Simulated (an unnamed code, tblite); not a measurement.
# KAgBr₂ with GFN1-xTB from a Python script

These are simulated results from tblite 0.8.0, not measurements. The cell was built from a prototype and was relaxed with r2SCAN in plane waves (unnamed code). It may be hypothetical. All runs are without spin polarisation.

The symmetry is R-3m (No. 166, trigonal); a = 4.371 Å, c = 21.208 Å in the conventional setting, 29.25 Å³ an atom. K has 6 Br at 3.24 Å; Ag has 6 Br at 2.94 Å; Br has 3 Ag at 2.94 Å and 3 K at 3.24 Å.

tblite solves periodic systems at the zone centre alone, so the script builds a cluster of 3×3×1 conventional cells (108 atoms), which folds in a coarse mesh of k points.

The script, run.py:

```python
import json
from ase import Atoms
from ase.build import make_supercell
from ase.units import Bohr, GPa, Hartree
from tblite.interface import Calculator

atoms = Atoms(['K', 'Ag', 'Br', 'Br'],
              cell=[[2.185612, 1.261863, 7.069349], [-2.185612, 1.261863, 7.069349], [-0.0, -2.523727, 7.069349]],
              scaled_positions=[[1.0, -0.0, 0.0], [0.5, 0.5, 0.5], [0.237727, 0.237727, 0.237727], [0.762273, 0.762273, 0.762273]],
              pbc=True)
cluster = make_supercell(atoms, [[3, -3, 0], [0, 3, -3], [1, 1, 1]])
calc = Calculator('GFN1-xTB', cluster.numbers, cluster.positions / Bohr, lattice=cluster.cell[:] / Bohr, periodic=cluster.pbc)
calc.set('temperature', 0.02 / Hartree)
calc.set('max-iter', 150)
res = calc.singlepoint()
levels = res.get('orbital-energies') * Hartree
nv = round(res.get('orbital-occupations').sum() / 2)
cells = len(cluster) // len(atoms)
out = {'energy_per_cell': res.get('energy') * Hartree / cells, 'homo': levels[nv - 1], 'lumo': levels[nv],
       'stress': (-res.get('virial') * Hartree / cluster.get_volume() / GPa).tolist(), 'charges': res.get('charges')[:len(atoms)].tolist(), 'electrons': 2 * nv / cells}
json.dump(out, open('results.json', 'w'))
for key, value in out.items():
    print(key, value)
```

Command: `python run.py`.

The log:

```
------------------------------------------------------------
  cycle        total energy    energy error   density error
------------------------------------------------------------
      1     -319.1655232750  -3.1856756E+02   7.9548513E-01
      2     -303.0267116717   1.6138812E+01   4.4056232E-01
      3      238.8258292115   5.4185254E+02   1.1262947E+00
      4     -315.3529419396  -5.5417877E+02   3.1543422E-01
      5     -319.9988566957  -4.6459148E+00   1.3399375E-01
      6     -325.2811140669  -5.2822574E+00   8.2839487E-02
      7     -326.7457240384  -1.4646100E+00   5.5414985E-02
      8     -328.0201795393  -1.2744555E+00   6.1109026E-03
      9     -327.9891113962   3.1068143E-02   1.0094752E-02
     10     -327.9913981760  -2.2867798E-03   9.9089258E-03
     11     -328.0295755392  -3.8177363E-02   2.0989592E-03
     12     -328.0308159199  -1.2403807E-03   7.2991049E-04
     13     -328.0308783042  -6.2384317E-05   6.6054264E-04
     14     -328.0310474976  -1.6919335E-04   2.1393102E-04
     15     -328.0310676074  -2.0109858E-05   2.4295974E-06
     16     -328.0310676077  -2.4283509E-10   8.1696489E-07
------------------------------------------------------------

energy_per_cell -330.59925957990504
homo 0.4681905384773572
lumo 2.0173775168966235
stress [[-1.3738195105533164, -0.0035662017907480297, -4.42900672251834e-05], [-0.0035662017907480774, -1.3779326214146599, 3.684689753384264e-06], [-4.429006722511471e-05, 3.6846897534344322e-06, -1.3299215390164572]]
charges [0.5014207571126457, 0.08199020853174732, -0.2914512423183229, -0.2912822448191806]
electrons 26.0
```

The cycle table is in hartree for the whole cluster, and the lines after it are in eV (the energy for one cell). The printed stress is in GPa and positive in compression, and the pressure is its mean diagonal.

GFN1-xTB gives a gap of 1.55 eV. On the same cell, plane-wave PBE (unnamed code, 8×8×8 k points and the special points) gives a gap of 2.25 eV and r2SCAN a gap of 2.83 eV; on shared hosts these took about 21 and 56 core-seconds on the 4-atom cell. Semilocal gaps usually lie below measured ones. xTB was fitted to molecules, so gaps, charges and pressures of solids can be far off, and the gap also depends on the size of the cluster.

The same script was run on cells scaled at fixed shape and fractional coordinates:

| volume (Å³/atom) | energy (meV/atom) | pressure (GPa, positive in compression) | gap (eV) |
| --- | --- | --- | --- |
| 25.74 | 20.1 | 3.77 | 1.79 |
| 27.49 | -3.4 | 0.73 | 1.66 |
| 29.25 | 0.0 | -1.36 | 1.55 |
| 31.00 | 23.2 | -2.78 | 1.45 |
| 32.75 | 59.4 | -3.76 | 1.36 |

A Birch-Murnaghan fit puts the minimum at 28.07 Å³/atom, 4.0 % below the given cell, with a bulk modulus of 35.2 GPa at fixed shape.

xTB was fitted mostly to molecules, and a small cluster samples few k points, so gaps, pressures and kinks along a curve can be far from a solid's.

The runs are scalar-relativistic, without spin-orbit coupling.
